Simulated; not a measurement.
Computed with an electronic-structure code, DFT PBE, scalar-relativistic, plane waves, PAW. All cells share a 420 eV cutoff and Γ-centred k meshes spaced at most about 0.3 Å⁻¹ (about 0.25 or finer for metals, 2π included). No spin polarisation.

All energies are static (0 K, no zero-point motion).

Question: Order these relaxed structures of La3AsPt2 by energy, lowest first, with the energy over the lowest of them.
A.

```
La As Pt
1.0
     7.55034    0.00000    0.00000
    -3.77517    6.53878    0.00000
     0.00000    0.00000    3.92023
La As Pt
3 1 2
Cartesian
  3.7752 0.0000 1.9601
  1.8876 3.2694 1.9601
  -1.8876 3.2694 1.9601
  0.0000 0.0000 0.0000
  0.0000 4.3592 0.0000
  3.7752 2.1796 0.0000
```

B.

```
La As Pt
1.0
     5.11377    0.00000    0.00000
    -2.55689    4.42866    0.00000
     0.00000    0.00000    6.35518
La As Pt
3 1 2
Direct
  0.66667 0.33333 0.50000
  0.00000 0.00000 0.00000
  0.00000 0.00000 0.50000
  0.66667 0.33333 0.00000
  0.33333 0.66667 0.27618
  0.33333 0.66667 0.72382
```

C.

```
La As Pt
1.0
    -2.87586    2.87586    5.65731
     2.87586   -2.87586    5.65731
     2.87586    2.87586   -5.65731
La As Pt
3 1 2
Cartesian
  0.0000 2.8759 2.8287
  2.8759 0.0000 2.8287
  0.0000 0.0000 0.0000
  0.0000 0.0000 5.6573
  0.0000 0.0000 8.2959
  0.0000 0.0000 3.0188
```

D.

```
La As Pt
1.0
     5.36873    0.00000    0.00000
     0.00000    5.36873    0.00000
     0.00000    0.00000    5.91698
La As Pt
3 1 2
Direct
  0.50000 0.50000 0.50000
  0.00000 0.00000 0.50000
  0.00000 0.00000 0.00000
  0.50000 0.50000 0.00000
  0.00000 0.50000 0.00000
  0.50000 0.00000 0.00000
```

Answer: C (0 meV/atom), A (137 meV/atom), B (232 meV/atom), D (519 meV/atom). Forms: C I4/mmm; A P6/mmm; B P-6m2; D P4/mmm. All come from invented guesses.

These runs have no spin–orbit coupling, which can matter for Pt. Cells relaxed within their symmetry can be saddle points. Some types were kept out of the candidates beforehand, so the set may lack a known form.
